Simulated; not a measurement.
**One input, then a changed one: CsCl ZrPt (110), 3 layers**

First run: DFT, PBE, PAW with the program's default frozen-core files, scalar-relativistic.

Command: `dft run input.yaml --threads 2 --pin off --max-ram 4096MiB --backend cpu --events-out ev --progress --plain --runs-dir out` It took 15 s on 2 threads of Intel(R) Xeon(R) 6975P-C (Granite Rapids), on a shared host, peak memory 0.9 GiB.

```yaml
crystal:
  lattice:
    - [3.3554250901, 0.0, 0.0]
    - [0.0, 4.74528767, 0.0]
    - [0.0, 0.0, 26.7408]
  atoms:
    - { symbol: Zr, position: [0.75, 0.75, 0.4113571451] }
    - { symbol: Pt, position: [0.25, 0.25, 0.4195169747] }
    - { symbol: Zr, position: [0.75, 0.25, 0.4999999933] }
    - { symbol: Pt, position: [0.25, 0.75, 0.5000000145] }
    - { symbol: Zr, position: [0.75, 0.75, 0.5886428549] }
    - { symbol: Pt, position: [0.25, 0.25, 0.5804829967] }
kpoints:
  mp_grid: { grid: [11, 8, 1] }
scf:
  occupations: { method: fermi_dirac, width: 0.08 }
hamiltonian:
  xc: pbe
  pseudopotentials: { kind: paw }
output:
  forces: true
  stress: true
  eigenvalues: true
efield:
  axis: 3
  amplitude: 0
  dipole_correction: true
```

The slab is cut from a bulk crystal relaxed on PAW files (its atoms may have been relaxed since), whose type needn't be the stable one.

This run: vacuum of 22 Å.

It converges in 8 SCF iterations, largest force 0.002 eV/Å, work function 3.67 eV, cutoff 420 eV.

A second run of a changed input logged this at its end:

```
Error: inconsistent input (magnetization.spin_polarized): false but per-atom `spin:`, `per_species`, `initial_magnetization`, `magnetic_field`, or `spin_locking` is set
```

Problem. What was wrong with the input?

Solution. The fault: a moment without spin polarisation, by this change (others could give a like log):
```diff
   atoms:
-    - { symbol: Zr, position: [0.75, 0.75, 0.4113571451] }
+    - { symbol: Zr, position: [0.75, 0.75, 0.4113571451], spin: 2.0 }
   occupations: { method: fermi_dirac, width: 0.08 }
+  max_iter: 50
 hamiltonian:
```
